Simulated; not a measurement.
# ThPb3 (AuCu3 type): equation of state

How stiff is ThPb3 (AuCu3 type)? Energies and pressures are computed at volumes on both sides of the relaxed cell and fitted.

Computed with an electronic-structure code (DFT r²SCAN, scalar-relativistic, plane waves, PAW, unless a step's input says otherwise).

2 further runs of the same task are left out: 1 for a known fault of the program, 1 set aside as unsound or not needed.

**1. Starting point**

Symmetry: Pm-3m, No. 221, cubic system. Conventional cell: a = 4.894 Å, b = 4.894 Å, c = 4.894 Å, α = 90.00°, β = 90.00°, γ = 90.00°. Th (site symmetry m-3m) has 12 Pb at 3.46 Å as nearest neighbours. Pb (site symmetry 4/mmm) is surrounded by 4 Th at 3.46 Å and 8 Pb at 3.46 Å.

As a file:

```cif
data_structure
_symmetry_space_group_name_H-M 'P 1'
_symmetry_Int_Tables_number 1
_cell_length_a 4.8942
_cell_length_b 4.8942
_cell_length_c 4.8942
_cell_angle_alpha 90.000
_cell_angle_beta 90.000
_cell_angle_gamma 90.000
_cell_volume 117.23
loop_
_atom_site_label
_atom_site_type_symbol
_atom_site_fract_x
_atom_site_fract_y
_atom_site_fract_z
_atom_site_occupancy
Th1 Th 0.00000 0.00000 0.00000 1
Pb1 Pb 0.00000 0.50000 0.50000 1
Pb2 Pb 0.50000 0.50000 0.00000 1
Pb3 Pb 0.50000 0.00000 0.50000 1
```

This cell comes from an earlier session at r²SCAN: 29.308 Å³/atom at 0.00 GPa, on a 8×8×8 mesh.

Volume factors to run: 0.980, 1.020, 0.960, 1.040, 1.070.

**2. At 0.980 of the relaxed volume**

File input.yaml:

```yaml
crystal:
  lattice:
    - [4.8613738632, 0.0, 0.0]
    - [0.0, 4.8613738632, 0.0]
    - [0.0, 0.0, 4.8613738632]
  atoms:
    - { symbol: Th, position: [0.0, 0.0, 0.0] }
    - { symbol: Pb, position: [0.0, 0.5, 0.5] }
    - { symbol: Pb, position: [0.5, 0.5, 0.0] }
    - { symbol: Pb, position: [0.5, 0.0, 0.5] }
basis:
  ecutwfc: 500
  ecutrho_ratio: 4
kpoints:
  mp_grid: { grid: [8, 8, 8] }
hamiltonian:
  xc: r2scan
scf:
  occupations: { method: gaussian, width: 0.05 }
output:
  forces: true
  stress: true
  eigenvalues: true
```

Launch:

```bash
$ dft run input.yaml --threads 4 --pin off --max-ram 6144MiB --backend cpu --events-out ev --progress --plain --runs-dir out
```

Standard output, cut to the lines that bear on the results:

```text
Warning: RAYON_NUM_THREADS=4 ignored (pool sized by the plan → 4); use --threads N
[...]
Pseudopotentials: kind: paw
Pseudopotential: Th, paw, valence charge 12, recommended cutoff 500 eV (meta_gga), Th.paw
Pseudopotential: Pb, paw, valence charge 14, recommended cutoff 500 eV (meta_gga), Pb.paw
Functional definition: r2SCAN
[...]
Crystal: 4 atoms, lattice volume = 114.889 Å³
Basis set: ecut = 500 eV, 2945 PW (Γ), exchange–correlation on 144×144×144 points (64 copies of the dense FFT grid, shifted against one another)
Bands: 33, of which v1, the nominal top of the filled ones, is band 27 counted from 1 (26 counted from 0)
Symmetry: 48 space group operations
Space group: Pm-3m (ITA 221), of the structure as read, at distance tolerance 4.9e-5 Å
k-points: 35 of 512
[...]
SCF iter   1: F=—  HF=-49008.415792 eV  |F-HF|=—  |Δ(HF+E_count)|=         —  Δρ=1.20e-2  dr2=4.22e-1  dr2_τ=2.26e-2  ethr=1.77e-3  ⟨swp⟩=6.3  Hψ=5003  notcnv=0  defer=1
[...]
SCF iter   8: F=-49008.391724 eV  HF=-49008.391724 eV  |F-HF|=1.28e-8  |Δ(HF+E_count)|=   8.85e-7  Δρ=5.53e-6  dr2=3.40e-8  dr2_τ=4.59e-10  ethr=1.85e-10  ⟨swp⟩=10.9  Hψ=7400  notcnv=0
[...]
SCF converged after 8 iterations
Free energy (F): -49008.391724 eV
[...]
E sigma→0 (E₀):  -49008.389525 eV
Entropy (-TS):   -0.004398 eV (-1.100 meV/atom)
Fermi energy:    13.427312 eV
[...]
--- Forces (eV/Å), atoms counted from 1 ---
  atom   1  Th    -0.00000000     0.00000000     0.00000000
  atom   2  Pb     0.00000000     0.00000000     0.00000000
  atom   3  Pb    -0.00000000    -0.00000000    -0.00000000
  atom   4  Pb     0.00000000    -0.00000000    -0.00000000
[...]
--- Stress (GPa, compression-positive) ---
        1.352574      -0.000000       0.000000
        0.000000       1.352574       0.000000
        0.000000       0.000000       1.352574
  P = ⅓ Tr σ = 1.3526 GPa (13.526 kbar)
--- Band table (eV; the first three rows and the last of 35) ---
[...]
```

Wall time 4.9 s (4 threads of Arm Neoverse V2, shared host); peak memory 0.69 GiB.

In short: volume 28.722 Å³/atom, pressure 1.35 GPa, a metal on this mesh.

**3. Scaling the volume by 1.020**

input.yaml: that of step 2 with these lines changed.

```diff
@@ -2,5 +2,5 @@
   lattice:
-    - [4.8613738632, 0.0, 0.0]
-    - [0.0, 4.8613738632, 0.0]
-    - [0.0, 0.0, 4.8613738632]
+    - [4.926634991, 0.0, 0.0]
+    - [0.0, 4.926634991, 0.0]
+    - [0.0, 0.0, 4.926634991]
   atoms:
```

Launch:

```bash
$ dft run input.yaml --threads 4 --pin off --max-ram 6144MiB --backend cpu --events-out ev --progress --plain --runs-dir out
```

Standard output, cut to the lines that bear on the results:

```text
Warning: RAYON_NUM_THREADS=4 ignored (pool sized by the plan → 4); use --threads N
[...]
[... 4 set-up lines as earlier in the session ...]
[...]
Crystal: 4 atoms, lattice volume = 119.578 Å³
Basis set: ecut = 500 eV, 2969 PW (Γ), exchange–correlation on 144×144×144 points (64 copies of the dense FFT grid, shifted against one another)
Bands: 33, of which v1, the nominal top of the filled ones, is band 27 counted from 1 (26 counted from 0)
[... 2 set-up lines as earlier in the session ...]
k-points: 35 of 512
[...]
SCF iter   1: F=—  HF=-49008.437891 eV  |F-HF|=—  |Δ(HF+E_count)|=         —  Δρ=1.20e-2  dr2=4.71e-1  dr2_τ=2.15e-2  ethr=1.77e-3  ⟨swp⟩=6.2  Hψ=4912  notcnv=0  defer=2
[...]
SCF iter   8: F=-49008.392494 eV  HF=-49008.392494 eV  |F-HF|=4.57e-9  |Δ(HF+E_count)|=   6.21e-7  Δρ=5.39e-6  dr2=3.92e-8  dr2_τ=6.55e-10  ethr=1.85e-10  ⟨swp⟩=12.7  Hψ=5883  notcnv=0
[...]
SCF converged after 8 iterations
Free energy (F): -49008.392494 eV
[...]
E sigma→0 (E₀):  -49008.390336 eV
Entropy (-TS):   -0.004318 eV (-1.079 meV/atom)
Fermi energy:    12.777569 eV
[...]
--- Forces (eV/Å), atoms counted from 1 ---
  atom   1  Th    -0.00000000    -0.00000000    -0.00000000
  atom   2  Pb     0.00000000     0.00000000     0.00000000
  atom   3  Pb     0.00000000    -0.00000000     0.00000000
  atom   4  Pb    -0.00000000    -0.00000000    -0.00000000
[...]
--- Stress (GPa, compression-positive) ---
       -1.203907       0.000000       0.000000
        0.000000      -1.203907       0.000000
        0.000000       0.000000      -1.203907
  P = ⅓ Tr σ = -1.2039 GPa (-12.039 kbar)
--- Band table (eV; the first three rows and the last of 35) ---
[...]
```

It took 4.9 s on 4 threads of Arm Neoverse V2, shared host; peak memory 0.69 GiB.

In short: volume 29.894 Å³/atom, pressure -1.20 GPa, a metal on this mesh.

**4. Volume × 0.960**

input.yaml: that of step 3 with these lines changed.

```diff
@@ -2,5 +2,5 @@
   lattice:
-    - [4.926634991, 0.0, 0.0]
-    - [0.0, 4.926634991, 0.0]
-    - [0.0, 0.0, 4.926634991]
+    - [4.8280757369, 0.0, 0.0]
+    - [0.0, 4.8280757369, 0.0]
+    - [0.0, 0.0, 4.8280757369]
   atoms:
```

Launch:

```bash
$ dft run input.yaml --threads 4 --pin off --max-ram 6144MiB --backend cpu --events-out ev --progress --plain --runs-dir out
```

Standard output, cut to the lines that bear on the results:

```text
Warning: RAYON_NUM_THREADS=4 ignored (pool sized by the plan → 4); use --threads N
[...]
[... 4 set-up lines as earlier in the session ...]
[...]
Crystal: 4 atoms, lattice volume = 112.544 Å³
Basis set: ecut = 500 eV, 2897 PW (Γ), exchange–correlation on 144×144×144 points (64 copies of the dense FFT grid, shifted against one another)
Bands: 33, of which v1, the nominal top of the filled ones, is band 27 counted from 1 (26 counted from 0)
[... 1 set-up line as earlier in the session ...]
Space group: Pm-3m (ITA 221), of the structure as read, at distance tolerance 4.8e-5 Å
k-points: 35 of 512
[...]
SCF iter   1: F=—  HF=-49008.372550 eV  |F-HF|=—  |Δ(HF+E_count)|=         —  Δρ=1.19e-2  dr2=3.96e-1  dr2_τ=2.35e-2  ethr=1.77e-3  ⟨swp⟩=6.3  Hψ=4971  notcnv=0  defer=1
[...]
SCF iter   8: F=-49008.361063 eV  HF=-49008.361063 eV  |F-HF|=1.08e-8  |Δ(HF+E_count)|=   7.67e-7  Δρ=5.33e-6  dr2=3.23e-8  dr2_τ=4.67e-10  ethr=1.85e-10  ⟨swp⟩=10.9  Hψ=7097  notcnv=0
[...]
SCF converged after 8 iterations
Free energy (F): -49008.361063 eV
[...]
E sigma→0 (E₀):  -49008.358895 eV
Entropy (-TS):   -0.004335 eV (-1.084 meV/atom)
Fermi energy:    13.773429 eV
[...]
--- Forces (eV/Å), atoms counted from 1 ---
  atom   1  Th    -0.00000000     0.00000000    -0.00000000
  atom   2  Pb     0.00000000     0.00000000     0.00000000
  atom   3  Pb     0.00000000    -0.00000000    -0.00000000
  atom   4  Pb     0.00000000    -0.00000000     0.00000000
[...]
--- Stress (GPa, compression-positive) ---
        2.866073      -0.000000       0.000000
        0.000000       2.866073       0.000000
        0.000000       0.000000       2.866073
  P = ⅓ Tr σ = 2.8661 GPa (28.661 kbar)
--- Band table (eV; the first three rows and the last of 35) ---
[...]
```

Run time: 5 s. Hardware: 4 threads of Arm Neoverse V2, shared host; peak memory 0.68 GiB.

This gives: volume 28.136 Å³/atom, pressure 2.87 GPa, metallic.

**5. Volume × 1.040**

input.yaml: that of step 4 with these lines changed.

```diff
@@ -2,5 +2,5 @@
   lattice:
-    - [4.8280757369, 0.0, 0.0]
-    - [0.0, 4.8280757369, 0.0]
-    - [0.0, 0.0, 4.8280757369]
+    - [4.9586270237, 0.0, 0.0]
+    - [0.0, 4.9586270237, 0.0]
+    - [0.0, 0.0, 4.9586270237]
   atoms:
@@ -23 +23,5 @@
   eigenvalues: true
+  write_density: true
+  write_potential: true
+  elf: true
+  volumetric_format: npy
```

Launch:

```bash
$ dft run input.yaml --threads 4 --pin off --max-ram 6144MiB --backend cpu --events-out ev --progress --plain --runs-dir out
```

Standard output, cut to the lines that bear on the results:

```text
Warning: RAYON_NUM_THREADS=4 ignored (pool sized by the plan → 4); use --threads N
[...]
[... 4 set-up lines as earlier in the session ...]
[...]
Crystal: 4 atoms, lattice volume = 121.923 Å³
Basis set: ecut = 500 eV, 3071 PW (Γ), exchange–correlation on 160×160×160 points (64 copies of the dense FFT grid, shifted against one another)
Bands: 33, of which v1, the nominal top of the filled ones, is band 27 counted from 1 (26 counted from 0)
[... 1 set-up line as earlier in the session ...]
Space group: Pm-3m (ITA 221), of the structure as read, at distance tolerance 5.0e-5 Å
k-points: 35 of 512
[...]
SCF iter   1: F=—  HF=-49008.421288 eV  |F-HF|=—  |Δ(HF+E_count)|=         —  Δρ=1.20e-2  dr2=4.94e-1  dr2_τ=2.11e-2  ethr=1.77e-3  ⟨swp⟩=6.1  Hψ=4869  notcnv=0  defer=1
[...]
SCF iter   8: F=-49008.366848 eV  HF=-49008.366848 eV  |F-HF|=1.96e-9  |Δ(HF+E_count)|=   6.46e-7  Δρ=5.34e-6  dr2=3.90e-8  dr2_τ=6.32e-10  ethr=1.85e-10  ⟨swp⟩=17.6  Hψ=10163  notcnv=0
[...]
SCF converged after 8 iterations
Free energy (F): -49008.366848 eV
[...]
E sigma→0 (E₀):  -49008.364721 eV
Entropy (-TS):   -0.004253 eV (-1.063 meV/atom)
Fermi energy:    12.472143 eV
[...]
--- Forces (eV/Å), atoms counted from 1 ---
  atom   1  Th    -0.00000000    -0.00000000    -0.00000000
  atom   2  Pb     0.00000000     0.00000000    -0.00000000
  atom   3  Pb     0.00000000     0.00000000    -0.00000000
  atom   4  Pb     0.00000000    -0.00000000     0.00000000
[...]
--- Stress (GPa, compression-positive) ---
       -2.281749      -0.000000       0.000000
       -0.000000      -2.281749       0.000000
        0.000000       0.000000      -2.281749
  P = ⅓ Tr σ = -2.2817 GPa (-22.817 kbar)
--- Band table (eV; the first three rows and the last of 35) ---
[...]
```

Run time: 7.3 s. Hardware: 4 threads of Arm Neoverse V2, shared host; peak memory 0.84 GiB.

Result: volume 30.481 Å³/atom, pressure -2.28 GPa, metallic.

Density in a lattice plane of the grid's cell (edges 4.96 and 4.96 Å, at 0.000 of the third edge), which holds Th and Pb.

Ten even steps from ' ' (0.06 e/Å³) to '@' (9.71 e/Å³):
```
    ......                              ......  
........                                  ......
......                                      ....
                                                
                                                
                                                
                    ..........                  
                  ..::======::..                
                ..::==##%%##==::..              
                ..--++%%@@%%++--..              
                ..::==##%%##==::..              
                  ..::======::..                
                    ..........                  
                                                
                                                
                                                
......                                      ....
........                                  ......
    ......                              ......  
    ......                              ......  
```
Columns run along the first of these edges and rows up along the second, over one cell in 24 and 20 even steps from the bottom left corner. Atoms in the plane (fractional): Th at (0.00, 0.00), Pb at (0.50, 0.50).

ELF in the same plane.

Ten even steps from '0' (0.00) to '9' (0.82):
```
004998410111111101489940
468997311122222111379986
999974212333433321247999
998642223444444432224689
544322345544444554322344
111123455444444455432111
001134554444344445543110
111244544421112444544211
112344444310001344444321
112344444200000244444321
112344444310001344444321
111244544421112444544211
001134554444344445543110
111123455444444455432111
544322345544444554322344
998642223444444432224689
999974212333433321247999
468997311122222111379986
004998410111111101489940
002898510011111001589820
```
Columns run along the first of these edges and rows up along the second, over one cell in 24 and 20 even steps from the bottom left corner. Atoms in the plane (fractional): Th at (0.00, 0.00), Pb at (0.50, 0.50).

Both are smooth fields of the valence electrons: close to the nuclei they are not physical.

**6. Volume × 1.070**

input.yaml: that of step 5 with these lines changed.

```diff
@@ -2,5 +2,5 @@
   lattice:
-    - [4.9586270237, 0.0, 0.0]
-    - [0.0, 4.9586270237, 0.0]
-    - [0.0, 0.0, 4.9586270237]
+    - [5.0058548854, 0.0, 0.0]
+    - [0.0, 5.0058548854, 0.0]
+    - [0.0, 0.0, 5.0058548854]
   atoms:
@@ -23,5 +23 @@
   eigenvalues: true
-  write_density: true
-  write_potential: true
-  elf: true
-  volumetric_format: npy
```

Launch:

```bash
$ dft run input.yaml --threads 4 --pin off --max-ram 6144MiB --backend cpu --events-out ev --progress --plain --runs-dir out
```

Standard output, cut to the lines that bear on the results:

```text
Warning: RAYON_NUM_THREADS=4 ignored (pool sized by the plan → 4); use --threads N
[...]
[... 4 set-up lines as earlier in the session ...]
[...]
Crystal: 4 atoms, lattice volume = 125.440 Å³
Basis set: ecut = 500 eV, 3191 PW (Γ), exchange–correlation on 160×160×160 points (64 copies of the dense FFT grid, shifted against one another)
Bands: 33, of which v1, the nominal top of the filled ones, is band 27 counted from 1 (26 counted from 0)
[... 2 set-up lines as earlier in the session ...]
k-points: 35 of 512
[...]
SCF iter   1: F=—  HF=-49008.367433 eV  |F-HF|=—  |Δ(HF+E_count)|=         —  Δρ=1.20e-2  dr2=5.23e-1  dr2_τ=2.04e-2  ethr=1.77e-3  ⟨swp⟩=6.1  Hψ=4890  notcnv=0
[...]
SCF iter   8: F=-49008.300899 eV  HF=-49008.300899 eV  |F-HF|=3.61e-8  |Δ(HF+E_count)|=   1.71e-6  Δρ=7.50e-6  dr2=6.08e-8  dr2_τ=8.28e-10  ethr=1.85e-10  ⟨swp⟩=11.2  Hψ=7328  notcnv=0
[...]
SCF converged after 8 iterations
Free energy (F): -49008.300899 eV
[...]
E sigma→0 (E₀):  -49008.298706 eV
Entropy (-TS):   -0.004387 eV (-1.097 meV/atom)
Fermi energy:    12.035573 eV
[...]
--- Forces (eV/Å), atoms counted from 1 ---
  atom   1  Th    -0.00000000     0.00000000     0.00000000
  atom   2  Pb     0.00000000    -0.00000000     0.00000000
  atom   3  Pb     0.00000000     0.00000000    -0.00000000
  atom   4  Pb     0.00000000    -0.00000000    -0.00000000
[...]
--- Stress (GPa, compression-positive) ---
       -3.687301      -0.000000       0.000000
        0.000000      -3.687301       0.000000
        0.000000       0.000000      -3.687301
  P = ⅓ Tr σ = -3.6873 GPa (-36.873 kbar)
--- Band table (eV; the first three rows and the last of 35) ---
[...]
```

It took 6 s on 4 threads of Arm Neoverse V2, shared host; peak memory 0.78 GiB.

This gives: volume 31.360 Å³/atom, pressure -3.69 GPa, no gap.

**7. Energy and pressure against volume**

Energies have the smearing extrapolated to zero and count from the lowest point.

```csv
volume (Å³/atom),energy (meV/atom),pressure (GPa),gap (eV)
28.136,10.09,2.87,metal
28.722,2.43,1.35,metal
29.308,0.00,0.00,metal
29.894,2.23,-1.20,metal
30.481,8.63,-2.28,metal
31.360,25.14,-3.69,metal
```

volume (Å³/atom), energy (meV/atom) and a bar:
```
    28.14       10.1 ############
    28.72        2.4 ###
    29.31        0.0 
    29.89        2.2 ###
    30.48        8.6 ##########
    31.36       25.1 ##############################
```

**8. Summary of results**

| quantity | value |
| --- | --- |
| V0 | 29.310 Å³/atom |
| B0 | 64 GPa |
| B0′ | 4.6 |
| scatter of the fit | 0.002 meV/atom |

**Reading.** A third-order Birch–Murnaghan fit puts the minimum at 29.31 Å³/atom with a bulk modulus of 64 GPa. One per cent of compression takes about 0.64 GPa. These are values at 0 K without zero-point motion. Spin–orbit coupling is left out, though the cell holds Th; in elements this heavy it can shift levels and gaps by tenths of an eV.
